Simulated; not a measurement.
**Computed properties of AlB3Sb4 (ordering on zincblende)**

All numbers come from a plane-wave code. (Calculated; non-magnetic; the phase may be known or hypothetical.)

Structure: an ordered 8-atom cell of AlB3Sb4 on the zincblende lattice (R3m), at its r2SCAN minimum. It is trigonal, R3m (No. 160); a = 3.844 Å, c = 38.726 Å in the conventional setting, 20.65 Å³ an atom. Around B lie 4 Sb at 2.28–2.33 Å; around B lie 4 Sb at 2.28–2.34 Å; around Al lie 4 Sb at 2.53–2.67 Å; around Sb lie 4 B at 2.28–2.33 Å; around Sb lie 3 B at 2.34 Å and 1 Al at 2.67 Å; around Sb lie 1 B at 2.28 Å and 3 Al at 2.53 Å.

```cif
data_structure
_symmetry_space_group_name_H-M 'R3m:H'
_symmetry_Int_Tables_number 160
_cell_length_a 3.8442
_cell_length_b 3.8442
_cell_length_c 38.7261
_cell_angle_alpha 90.000
_cell_angle_beta 90.000
_cell_angle_gamma 120.000
_cell_volume 495.62
loop_
_atom_site_label
_atom_site_type_symbol
_atom_site_symmetry_multiplicity
_atom_site_Wyckoff_symbol
_atom_site_fract_x
_atom_site_fract_y
_atom_site_fract_z
_atom_site_occupancy
B1 B 3 a 0.00000 0.00000 0.00565 1
B2 B 3 a 0.66667 0.33333 0.08301 1
B3 B 3 a 0.33333 0.66667 0.16054 1
Al1 Al 3 a 0.00000 0.00000 0.24862 1
Sb1 Sb 3 a 0.66667 0.33333 0.02417 1
Sb2 Sb 3 a 0.33333 0.66667 0.10170 1
Sb3 Sb 3 a 0.00000 0.00000 0.17965 1
Sb4 Sb 3 a 0.66667 0.33333 0.27999 1
```

Relaxed lattice by functional, symmetry kept:
```tsv
functional	k mesh	a (Å)	c (Å)	volume (Å³/atom)
PBE	8×8×8	3.860	38.953	20.94
r2SCAN	8×8×8	3.844	38.726	20.65
```

Band edges at fixed r2SCAN geometry:
```json
{"level": "PBE", "k mesh": "8×8×8", "gap (eV)": "none (overlap 0.31)", "kind": "–", "edges": "–", "least direct gap (eV)": "–", "rough cost": "100 core-seconds"}
{"level": "PBE+SOC", "k mesh": "8×8×8", "gap (eV)": "none (overlap 0.40)", "kind": "–", "edges": "–", "least direct gap (eV)": "–", "rough cost": "8 core-minutes"}
{"level": "r2SCAN", "k mesh": "8×8×8", "gap (eV)": "none (overlap 0.18)", "kind": "–", "edges": "–", "least direct gap (eV)": "–", "rough cost": "2.5 core-minutes"}
{"level": "HSE06", "k mesh": "4×4×4", "gap (eV)": "0.09", "kind": "indirect", "edges": "Γ → F", "least direct gap (eV)": "0.65", "rough cost": "13 core-minutes"}
```
All runs use a smearing of 0.02 eV.
Wave cutoffs: 420 eV, 500 eV (r2SCAN).
Costs come from shared machines and give only the order; PBE's includes the band path. The runs had 4 threads of Arm Neoverse V1, on a shared host.

HSE06 gives an indirect gap of 0.09 eV, from Γ to F; the least direct gap is 0.65 eV at Γ. PBE+SOC gives no gap: the lowest nominally empty band dips 0.40 eV below the top of the last filled one (its bottom at F, the top at T), so the cell is a metal or semimetal at this level.

The levels disagree on the kind of gap: indirect with HSE06; no gap with PBE, PBE+SOC, r2SCAN.

Only the levels marked +SOC include spin-orbit coupling.
